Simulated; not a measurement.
```yaml
crystal:
  lattice:
    - [2.0914639349, 1.2075072658, 7.5928121818]
    - [-2.0914639349, 1.2075072658, 7.5928121818]
    - [0.0, -2.4150145316, 7.5928121818]
  atoms:
    - { symbol: K, position: [0.5, 0.5, 0.5] }
    - { symbol: Lu, position: [0.0, 0.0, 0.0] }
    - { symbol: Se, position: [0.2667, 0.2667, 0.2667] }
    - { symbol: Se, position: [0.7333, 0.7333, 0.7333] }
basis:
  ecutwfc: 420
  ecutrho_ratio: 4
kpoints:
  mp_grid: { grid: [10, 10, 10] }
hamiltonian:
  xc: pbe
scf:
  occupations: { method: gaussian, width: 0.05 }
output:
  forces: true
  stress: true
  eigenvalues: true
relax:
  f_tol: 0.01
  max_steps: 60
  cell: { stress_tol: 0.04 }
```

Q: What does this input ask for?

A: It asks for a full relaxation of cell and atoms of KLuSe2 with PBE (scalar-relativistic), a cutoff of 420 eV (density cutoff 4 times that), a Γ-centred 10×10×10 mesh and Gaussian smearing of 0.05 eV, without spin polarisation. Stop at forces under 0.01 eV/Å and stress under 0.04 GPa, or after 60 steps. Forces, stress and eigenvalues are wanted.

Q: How large is the problem?

A: 66 valence electrons, 2209 plane waves at Γ (in the final cell), 12 symmetry operations and 116 irreducible k-points; it took 42 SCF iterations in all.

Launched as:
```sh
dft run input.yaml --threads 2 --pin off --max-ram 2662MiB --backend cpu --events-out ev --progress --plain --runs-dir out
```

Q: About how long does the run take on 2 threads of Arm Neoverse V1, with other jobs on the host, and how much memory does it need?

A: About 110 s, with a peak of 0.69 GiB.

The cell came from substitution into a structure type; whether the compound takes it is for experiment to say.
